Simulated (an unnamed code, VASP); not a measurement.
# Al2O3 (Al2O3 (0001), 6 units) in two plane-wave programs, part 2 of 3

Aim: how closely do two programs agree when they are given the same cell, functional and k mesh? Of the first pair: The structure shown is the start of the unnamed-code relaxation below; VASP solves that cell, so the two are compared at the walk's first step.

VASP 6.6.1 and the unnamed code.

So far: The starting structure; the unnamed code: relaxation, PBE.

### 3. VASP: single point, PBE, start cell, pair 1

Level of this step: PBE; plane waves and PAW (Al, O) (VASP).

The same cell, functional and mesh now go to VASP, with its own data sets.

Lines of VASP's logs that name or quote its potential files are left out.

Input file INCAR:

```
SYSTEM = Al2O3
PREC = Accurate
ENCUT = 520
EDIFF = 1E-06
NELM = 120
ISMEAR = 0
SIGMA = 0.01
LREAL = .FALSE.
ALGO = Normal
GGA = PE
NBANDS = 96
LORBIT = 11
LWAVE = .FALSE.
LCHARG = .FALSE.
ISIF = 2
LDIPOL = .TRUE.
IDIPOL = 3
DIPOL = 0.5 0.5 0.5
LVHAR = .TRUE.
LASPH = .TRUE.
GGA_COMPAT = .FALSE.
EFERMI = MIDGAP
NELMDL = -8
KPAR = 4
```

Input file POSCAR:

```
Al2O3
1.0
    4.7590000000      0.0000000000      0.0000000000
   -2.3795000000      4.1214149000      0.0000000000
    0.0000000000      0.0000000000     30.5050400000
Al O
12 18
Direct
    0.6666666626      0.3333333374      0.2950332142
    0.3333333293      0.6666666707      0.3501073921
    0.9999999960      0.0000000040      0.3660050929
    0.6666666626      0.3333333374      0.4210792708
    0.3333333293      0.6666666707      0.4369769717
    0.9999999960      0.0000000040      0.4920511496
    0.6666666626      0.3333333374      0.5079488504
    0.3333333293      0.6666666707      0.5630230283
    0.9999999960      0.0000000040      0.5789207292
    0.6666666626      0.3333333374      0.6339949071
    0.3333333293      0.6666666707      0.6498926079
    0.9999999960      0.0000000040      0.7049667858
    0.3059999969      0.0000000020      0.3225703031
    0.9999999980      0.3060000069      0.3225703031
    0.6939999931      0.6940000031      0.3225703031
    0.0273333244      0.6666666707      0.3935421819
    0.3333333293      0.3606666658      0.3935421819
    0.6393333342      0.9726666756      0.3935421819
    0.9726666656      0.3333333394      0.4645140606
    0.6666666606      0.6393333382      0.4645140606
    0.3606666618      0.0273333344      0.4645140606
    0.6939999930      0.0000000020      0.5354859394
    0.9999999980      0.6940000031      0.5354859394
    0.3059999968      0.3060000069      0.5354859394
    0.6393333342      0.6666666707      0.6064578181
    0.3333333293      0.9726666756      0.6064578181
    0.0273333244      0.3606666658      0.6064578181
    0.3606666617      0.3333333394      0.6774296969
    0.6666666606      0.0273333345      0.6774296969
    0.9726666655      0.6393333383      0.6774296969
```

Input file KPOINTS:

```
Automatic mesh
0
Gamma
6 6 1
0 0 0
```

Potentials, in the order of the species: Al and O (PBE family, release 64).

Launch:

```sh
$ mpirun -np 4 vasp_std
```

Numbers of over 12 decimals in the logs are rounded to 6 here.

What it wrote:

```text
[banner, memory and clock lines left out]
running    4 mpi-ranks, on    1 nodes
 distrk:  each k-point on    1 cores,    4 groups
 distr:  one band on    1 cores,    1 groups

 POSCAR found type information on POSCAR AlO
 POSCAR found :  2 types and      30 ions
|                                                                             |
|               ----> ADVICE to this user running VASP <----                  |
|                                                                             |
|     You have a (more or less) 'large supercell' and for larger cells it     |
|     might be more efficient to use real-space projection operators.         |
|     Therefore, try LREAL= Auto in the INCAR file.                           |
|     Mind: For very accurate calculation, you might also keep the            |
|     reciprocal projection scheme (i.e. LREAL=.FALSE.).                      |
|                                                                             |

 LDA part: xc-table for (Slater+PW92), standard interpolation
 POSCAR, INCAR and KPOINTS ok, starting setup
 FFT: planning ... GRIDC
 FFT: planning ... GRID_SOFT
 FFT: planning ... GRID
 WAVECAR not read
 entering main loop
       N       E                     dE             d eps       ncg     rms          rms(c)
DAV:   1     0.121186415457E+04    0.12119E+04   -0.67644E+04  1600   0.129E+03
DAV:   2    -0.861159147600E+02   -0.12980E+04   -0.12419E+04  2024   0.321E+02
DAV:   3    -0.245059418374E+03   -0.15894E+03   -0.15796E+03  1872   0.118E+02
DAV:   4    -0.248745873299E+03   -0.36865E+01   -0.36768E+01  1872   0.205E+01
DAV:   5    -0.248835698230E+03   -0.89825E-01   -0.89740E-01  1848   0.302E+00
DAV:   6    -0.248839039983E+03   -0.33418E-02   -0.33406E-02  1952   0.596E-01
DAV:   7    -0.248839180561E+03   -0.14058E-03   -0.14055E-03  1912   0.113E-01
DAV:   8    -0.248839187238E+03   -0.66774E-05   -0.66762E-05  1864   0.244E-02    0.318E+01
DAV:   9    -0.217521916914E+03    0.31317E+02   -0.11608E+02  1808   0.328E+01    0.111E+01
DAV:  10    -0.216620298035E+03    0.90162E+00   -0.55847E+00  1816   0.643E+00    0.655E+00
DAV:  11    -0.215940875234E+03    0.67942E+00   -0.12123E+00  1848   0.478E+00    0.222E+00
DAV:  12    -0.215789653158E+03    0.15122E+00   -0.26784E-01  1792   0.187E+00    0.101E+00
DAV:  13    -0.215766810746E+03    0.22842E-01   -0.43799E-02  1728   0.940E-01    0.406E-01
DAV:  14    -0.215754343508E+03    0.12467E-01   -0.17325E-02  1752   0.610E-01    0.260E-01
[...]
DAV:  24    -0.215758515467E+03   -0.98167E-04   -0.16034E-05  1648   0.150E-02    0.439E-03
DAV:  25    -0.215758543376E+03   -0.27909E-04   -0.40376E-06  1512   0.727E-03    0.348E-03
DAV:  26    -0.215758573168E+03   -0.29791E-04   -0.17422E-06  1184   0.387E-03    0.308E-03
DAV:  27    -0.215758597531E+03   -0.24363E-04   -0.28785E-06  1384   0.728E-03    0.182E-03
DAV:  28    -0.215758610214E+03   -0.12683E-04   -0.46640E-07  1088   0.270E-03    0.184E-03
DAV:  29    -0.215758619644E+03   -0.94301E-05   -0.51111E-07  1080   0.282E-03    0.309E-04
DAV:  30    -0.215758623139E+03   -0.34951E-05   -0.22076E-07  1088   0.158E-03    0.868E-04
DAV:  31    -0.215758623636E+03   -0.49700E-06   -0.33576E-08  1128   0.827E-04
   1 F= -.21575862E+03 E0= -.21575862E+03  d E =-.197921-136
```

OUTCAR, selected parts (step 3):

```text
ion  position               nearest neighbor table
   1  0.667  0.333  0.295-  14 1.86  15 1.86  13 1.86   2 3.22   2 3.22   2 3.22
   2  0.333  0.667  0.350-  15 1.86  13 1.86  14 1.86  16 1.97  18 1.97  17 1.97   5 2.65   3 2.79
                             3 2.79   3 2.79   1 3.22   1 3.22   1 3.22
   3  1.000  0.000  0.366-  18 1.86  16 1.86  17 1.86  13 1.97  15 1.97  14 1.97   2 2.79   2 2.79
                             2 2.79   4 3.22   4 3.22   4 3.22
   4  0.667  0.333  0.421-  17 1.86  16 1.86  18 1.86  20 1.97  19 1.97  21 1.97   7 2.65   5 2.79
                             5 2.79   5 2.79   3 3.22   3 3.22   3 3.22
   5  0.333  0.667  0.437-  20 1.86  21 1.86  19 1.86  16 1.97  18 1.97  17 1.97   2 2.65   4 2.79
                             4 2.79   4 2.79   6 3.22   6 3.22   6 3.22
   6  1.000  0.000  0.492-  21 1.86  19 1.86  20 1.86  22 1.97  24 1.97  23 1.97   9 2.65   7 2.79
                             7 2.79   7 2.79   5 3.22   5 3.22   5 3.22
   7  0.667  0.333  0.508-  24 1.86  23 1.86  22 1.86  20 1.97  19 1.97  21 1.97   4 2.65   6 2.79
                             6 2.79   6 2.79   8 3.22   8 3.22   8 3.22
   8  0.333  0.667  0.563-  23 1.86  22 1.86  24 1.86  25 1.97  26 1.97  27 1.97  11 2.65   9 2.79
                             9 2.79   9 2.79   7 3.22   7 3.22   7 3.22
   9  1.000  0.000  0.579-  26 1.86  25 1.86  27 1.86  22 1.97  24 1.97  23 1.97   6 2.65   8 2.79
                             8 2.79   8 2.79  10 3.22  10 3.22  10 3.22
  10  0.667  0.333  0.634-  27 1.86  25 1.86  26 1.86  28 1.97  29 1.97  30 1.97  11 2.79  11 2.79
                            11 2.79   9 3.22   9 3.22   9 3.22
  11  0.333  0.667  0.650-  30 1.86  28 1.86  29 1.86  25 1.97  26 1.97  27 1.97   8 2.65  10 2.79
                            10 2.79  10 2.79  12 3.22  12 3.22  12 3.22
  12  1.000  0.000  0.705-  29 1.86  30 1.86  28 1.86  11 3.22  11 3.22  11 3.22
  13  0.306  0.000  0.323-   2 1.86   1 1.86   3 1.97
  14  1.000  0.306  0.323-   2 1.86   1 1.86   3 1.97
  15  0.694  0.694  0.323-   2 1.86   1 1.86   3 1.97
  16  0.027  0.667  0.394-   4 1.86   3 1.86   5 1.97   2 1.97
  17  0.333  0.361  0.394-   4 1.86   3 1.86   5 1.97   2 1.97
  18  0.639  0.973  0.394-   4 1.86   3 1.86   5 1.97   2 1.97
  19  0.973  0.333  0.465-   5 1.86   6 1.86   7 1.97   4 1.97
  20  0.667  0.639  0.465-   5 1.86   6 1.86   7 1.97   4 1.97
  21  0.361  0.027  0.465-   5 1.86   6 1.86   7 1.97   4 1.97
  22  0.694  0.000  0.535-   8 1.86   7 1.86   6 1.97   9 1.97
  23  1.000  0.694  0.535-   8 1.86   7 1.86   6 1.97   9 1.97
  24  0.306  0.306  0.535-   8 1.86   7 1.86   6 1.97   9 1.97
  25  0.639  0.667  0.606-   9 1.86  10 1.86   8 1.97  11 1.97
  26  0.333  0.973  0.606-   9 1.86  10 1.86   8 1.97  11 1.97
  27  0.027  0.361  0.606-   9 1.86  10 1.86   8 1.97  11 1.97
  28  0.361  0.333  0.677-  11 1.86  12 1.86  10 1.97
  29  0.667  0.027  0.677-  11 1.86  12 1.86  10 1.97
  30  0.973  0.639  0.677-  11 1.86  12 1.86  10 1.97

  LATTYP: Found a hexagonal cell.
 ALAT       =     4.7590000000
 C/A-ratio  =     6.4099684808

 Subroutine GETGRP returns: Found  6 space group operations
 (whereof  3 operations were pure point group operations)

The static configuration has the point symmetry C_3 .
 The point group associated with its full space group is S_6 .

 Found      8 irreducible k-points:

   k-points           NKPTS =      8   k-points in BZ     NKDIM =      8   number of bands    NBANDS=     96

   dimension x,y,z NGX =    36 NGY =   36 NGZ =  240
   dimension x,y,z NGXF=    72 NGYF=   72 NGZF=  480

   ENCUT  =  520.0 eV  38.22 Ry    6.18 a.u.   8.85  8.85 56.72*2*pi/ulx,y,z

   NELECT =     144.0000    total number of electrons

 k-points in reciprocal lattice and weights: Automatic mesh
   0.00000000  0.00000000  0.00000000       0.028
   0.16666667 -0.00000000  0.00000000       0.167
   0.33333333 -0.00000000  0.00000000       0.167
   0.50000000 -0.00000000  0.00000000       0.083
   0.16666667  0.16666667  0.00000000       0.167
   0.33333333  0.16666667  0.00000000       0.167
  -0.33333333  0.50000000  0.00000000       0.167
   0.33333333  0.33333333  0.00000000       0.056

 dipolmoment           0.000000      0.000000      0.000000 electrons x Angstroem

 average (electrostatic) potential at core
       1 -78.9739       2 -76.9238       3 -77.1293       4 -77.3656       5 -77.3694
       6 -77.3936       7 -77.3936       8 -77.3694       9 -77.3656      10 -77.1293
      11 -76.9238      12 -78.9739      13 -72.4531      14 -72.4531      15 -72.4531
      16 -72.9351      17 -72.9351      18 -72.9351      19 -72.9855      20 -72.9855
      21 -72.9855      22 -72.9855      23 -72.9855      24 -72.9855      25 -72.9351
      26 -72.9351      27 -72.9351      28 -72.4531      29 -72.4531      30 -72.4531

 E-fermi :   1.2475

 k-point     1 :       0.0000    0.0000    0.0000
  band No.  band energies     occupation
    ...
     68       0.1427      2.00000
     69       1.0696      2.00000
     70       1.0696      2.00000
     71       1.0722      2.00000
     72       1.0722      2.00000
     73       1.4227      0.00000
     74       1.4935      0.00000
     75       4.0986      0.00000
     76       4.3379      0.00000
     77       4.9914      0.00000
    ...

 k-point     2 :       0.1667   -0.0000    0.0000
  band No.  band energies     occupation
    ...
     68       0.0865      2.00000
     69       0.7258      2.00000
     70       0.7579      2.00000
     71       0.9986      2.00000
     72       1.0025      2.00000
     73       1.5601      0.00000
     74       1.5871      0.00000
     75       4.3272      0.00000
     76       4.5442      0.00000
     77       5.1858      0.00000
    ...

 k-point     3 :       0.3333   -0.0000    0.0000
  band No.  band energies     occupation
    ...
     68       0.0950      2.00000
     69       0.3078      2.00000
     70       0.3646      2.00000
     71       0.7975      2.00000
     72       0.8079      2.00000
     73       1.7740      0.00000
     74       1.7756      0.00000
     75       4.9170      0.00000
     76       5.0088      0.00000
     77       5.5303      0.00000
    ...

  Total        9.1935421      9.1935421     -8.1979524     -0.0000001      0.0000000      0.0000000
  in kB       24.6183992     24.6183992    -21.9524164     -0.0000002      0.0000000      0.0000000
  external PRESSURE =       9.0947940 kB  Pullay stress =       0.0000000 kB

  energy-cutoff  :      520.00
  volume of cell :      598.32
      direct lattice vectors                 reciprocal lattice vectors
     4.759000000  0.000000000  0.000000000     0.210128178  0.121317560  0.000000000
    -2.379500000  4.121414900  0.000000000     0.000000000  0.242635120  0.000000000
     0.000000000  0.000000000 30.505040000     0.000000000  0.000000000  0.032781468

 POSITION                                       TOTAL-FORCE (eV/Angst)
 -----------------------------------------------------------------------------------
      2.37950      1.37380      9.00000         0.000000     -0.000000      6.437839
     -0.00000      2.74761     10.68004         0.000000     -0.000000     -0.907550
      4.75900      0.00000     11.16500         0.000000     -0.000000     -2.091901
      2.37950      1.37380     12.84504         0.000000     -0.000000     -0.193798
     -0.00000      2.74761     13.33000         0.000000     -0.000000     -0.044353
      4.75900      0.00000     15.01004         0.000000     -0.000000     -0.036618
      2.37950      1.37380     15.49500         0.000000     -0.000000      0.036618
     -0.00000      2.74761     17.17504         0.000000     -0.000000      0.044353
      4.75900      0.00000     17.66000         0.000000     -0.000000      0.193798
      2.37950      1.37380     19.34004         0.000000     -0.000000      2.091901
     -0.00000      2.74761     19.82500         0.000000     -0.000000      0.907550
      4.75900      0.00000     21.50504         0.000000     -0.000000     -6.437839
      1.45625      0.00000      9.84002         1.879214      0.594879     -1.500915
      4.03087      1.26115      9.84002        -1.454788      1.330008     -1.500915
      1.65137      2.86026      9.84002        -0.424427     -1.924887     -1.500915
     -1.45625      2.74761     12.00502        -0.094186      0.137372      0.126195
      0.72813      1.48646     12.00502        -0.071875     -0.150254      0.126195
      0.72813      4.00876     12.00502         0.166061      0.012882      0.126195
      3.83575      1.37380     14.17002         0.057200      0.004220      0.015826
      1.65137      2.63496     14.17002        -0.032255      0.047427      0.015826
      1.65137      0.11265     14.17002        -0.024946     -0.051647      0.015826
      3.30275      0.00000     16.33502        -0.057200     -0.004220     -0.015826
      3.10763      2.86026     16.33502         0.032255     -0.047427     -0.015826
      0.72813      1.26115     16.33502         0.024946      0.051647     -0.015826
      1.45625      2.74761     18.50002         0.094186     -0.137372     -0.126195
     -0.72813      4.00876     18.50002         0.071875      0.150254     -0.126195
     -0.72813      1.48646     18.50002        -0.166061     -0.012882     -0.126195
      0.92325      1.37380     20.66502        -1.879214     -0.594879      1.500915
      3.10763      0.11265     20.66502         1.454788     -1.330008      1.500915
      3.10763      2.63496     20.66502         0.424427      1.924887      1.500915
 -----------------------------------------------------------------------------------
    total drift:                                0.000563     -0.000325      0.000145

  FREE ENERGIE OF THE ION-ELECTRON SYSTEM (eV)
  ---------------------------------------------------
  free  energy   TOTEN  =      -215.7586236364 eV

  energy  without entropy=     -215.7586236364  energy(sigma->0) =     -215.75862364

 vacuum level on the upper side and lower side of the slab         4.182         4.182

 total charge
# of ion       s       p       d       tot
------------------------------------------
    1        0.358   0.327   0.000   0.685
    2        0.317   0.405   0.000   0.722
    3        0.306   0.391   0.000   0.698
    4        0.311   0.402   0.000   0.713
    5        0.312   0.403   0.000   0.715
    6        0.312   0.403   0.000   0.715
    7        0.312   0.403   0.000   0.715
    8        0.312   0.403   0.000   0.715
    9        0.311   0.402   0.000   0.713
   10        0.306   0.391   0.000   0.698
   11        0.317   0.405   0.000   0.722
   12        0.358   0.327   0.000   0.685
   13        1.554   3.540   0.000   5.094
   14        1.554   3.540   0.000   5.094
   15        1.554   3.540   0.000   5.094
   16        1.549   3.641   0.000   5.190
   17        1.549   3.641   0.000   5.190
   18        1.549   3.641   0.000   5.190
   19        1.548   3.646   0.000   5.194
   20        1.548   3.646   0.000   5.194
   21        1.548   3.646   0.000   5.194
   22        1.548   3.646   0.000   5.194
   23        1.548   3.646   0.000   5.194
   24        1.548   3.646   0.000   5.194
   25        1.549   3.641   0.000   5.190
   26        1.549   3.641   0.000   5.190
   27        1.549   3.641   0.000   5.190
   28        1.554   3.540   0.000   5.094
   29        1.554   3.540   0.000   5.094
   30        1.554   3.540   0.000   5.094
--------------------------------------------------
tot         31.735  69.624   0.000 101.359

[... 3 further parts left out ...]
```

### 4. Side by side

Known differences besides the potentials themselves: fixed occupations in the unnamed code, narrow Gaussian smearing in VASP; the cutoff is 420 eV in the unnamed code and 520 eV in VASP. Total energies have different zeros and are not compared.

Forces on 8 of the 30 atoms, those with the largest forces and the largest differences (eV/Å; atoms numbered as in POSCAR):

```csv
atom,"unnamed code x, y, z","VASP x, y, z"
Al1,"0.000, 0.000, 6.466","0.000, 0.000, 6.438"
Al10,"0.000, 0.000, 2.072","0.000, 0.000, 2.092"
Al12,"0.000, 0.000, -6.466","0.000, 0.000, -6.438"
O13,"1.882, 0.604, -1.517","1.879, 0.595, -1.501"
O14,"-1.464, 1.328, -1.517","-1.455, 1.330, -1.501"
O28,"-1.882, -0.604, 1.517","-1.879, -0.595, 1.501"
O29,"1.464, -1.328, 1.517","1.455, -1.330, 1.501"
O30,"0.418, 1.932, 1.517","0.424, 1.925, 1.501"
```

The forces differ by 7.2 meV/Å r.m.s., which is 0.6 % of the r.m.s. force of 1.204 eV/Å (both taken over all components). Where the cell holds vacuum, a pressure given here is an average over it and none of the material.

### 5. The unnamed code: relaxation, PBE

This run makes the geometry at which the two programs are then compared.

The structure compared here is the end of the unnamed-code relaxation.

This is the run of step 2 again, met here at its other cell.

(Part 2 of 3 ends here.)

[Lines on the potential files, build, host, timing and source positions are cut from VASP's logs without a mark.]

[Logs are printed without paths, hosts, clocks, repeated set-up lines and the standing remarks that a program may print on its own settings, such as how far it seeks lower states.]

[Hosts, paths, dates, database ids (printed as entryN), source tags and the programs' standing remarks are cut or masked in the printed files.]

[VASP runs that did not converge can be left out without a line of their own.]
